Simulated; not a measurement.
Level of theory: DFT PBE, scalar-relativistic, plane waves, PAW. All cells share a 420 eV cutoff and Γ-centred k meshes spaced at most about 0.3 Å⁻¹ (about 0.25 or finer for metals, 2π included). No spin polarisation.

All energies are static (0 K, no zero-point motion).

Question: Order these relaxed structures of SbBr by energy, lowest first, with the energy over the lowest of them.
A.

Space group F-43m (No. 216). a = 7.054 Å, b = 7.054 Å, c = 7.054 Å, α = 90.00°, β = 90.00°, γ = 90.00°
| atom | site | symmetry | x | y | z |
| --- | --- | --- | --- | --- | --- |
| Sb | 4a | -43m | 0.0000 | 0.0000 | 0.0000 |
| Br | 4c | -43m | 0.2500 | 0.2500 | 0.2500 |

B.

Space group Pm-3m (No. 221). a = 3.781 Å, b = 3.781 Å, c = 3.781 Å, α = 90.00°, β = 90.00°, γ = 90.00°
```csv
atom,site,symmetry,x,y,z
Sb,1b,m-3m,0.5000,0.5000,0.5000
Br,1a,m-3m,0.0000,0.0000,0.0000
```

Answer: B (0 meV/atom), A (312 meV/atom). Forms: B caesium chloride type, Pm-3m; A zinc blende type, F-43m. Counting Br atoms around Sb (those within 1.25 times the shortest such distance or 1.15 times the sum of covalent radii, 1.27 where that leaves under three; the shortest distance is added where it exceeds 1.18 times the sum of covalent radii): B has Sb 8 from 3.3 Å; A has Sb 4. Both come from invented guesses. The lowest form computed isn't among them: it has space group P6/mmm (No. 191), 30.2 Å³/atom and lies 0.40 eV/atom below the best shown. Even the lowest of the cells shown lies +0.30 eV/atom against the elements.

Spin–orbit coupling, which can matter for Sb, is left out. Cells relaxed within their symmetry can be saddle points. Some types were kept out of the candidates beforehand, so the set may lack a known form.
